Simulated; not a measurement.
**LiInF₄ (P2_1/m) at 2 levels of theory**

One geometry, relaxed with PBE; plane waves with PAW potentials, scalar-relativistic. No spin polarisation. Gaps are the least over mesh and band path; pressure is positive in compression.

```cif
data_structure
_symmetry_space_group_name_H-M 'P2_1/m'
_symmetry_Int_Tables_number 11
_cell_length_a 3.6583
_cell_length_b 7.5040
_cell_length_c 5.5005
_cell_angle_alpha 90.000
_cell_angle_beta 108.492
_cell_angle_gamma 90.000
_cell_volume 143.20
loop_
_atom_site_label
_atom_site_type_symbol
_atom_site_symmetry_multiplicity
_atom_site_Wyckoff_symbol
_atom_site_fract_x
_atom_site_fract_y
_atom_site_fract_z
_atom_site_occupancy
Li1 Li 2 e 0.19539 0.75000 0.40941 1
In1 In 2 b 0.50000 0.00000 0.00000 1
F1 F 2 e 0.62126 0.75000 0.25107 1
F2 F 2 e 0.61187 0.25000 0.22816 1
F3 F 4 f 0.88481 0.01381 0.76128 1
```

```json
{"level": "PBE", "cutoff (eV)": "420", "k mesh": "8×4×6", "gap (eV)": "3.50", "pressure (GPa)": "0.0"}
```

Q: What comes out on the same cell with LDA?

A:
```json
{"level": "LDA", "cutoff (eV)": "420", "k mesh": "8×4×6", "gap (eV)": "3.24", "pressure (GPa)": "-8.8"}
```

It was reached by relaxing an invented guess, and it needn't be the stable form of this composition.

Wall time of the runs with 12 atoms in the input, where recorded: PBE cell relaxation, 6.2 s; PBE single point, 15 s; LDA single point, 16 s. They ran on 4 threads of AMD EPYC 9R45 (Zen 5). The times give a sense of scale, and aren't a controlled comparison. The hosts were shared, and the program was a development build.
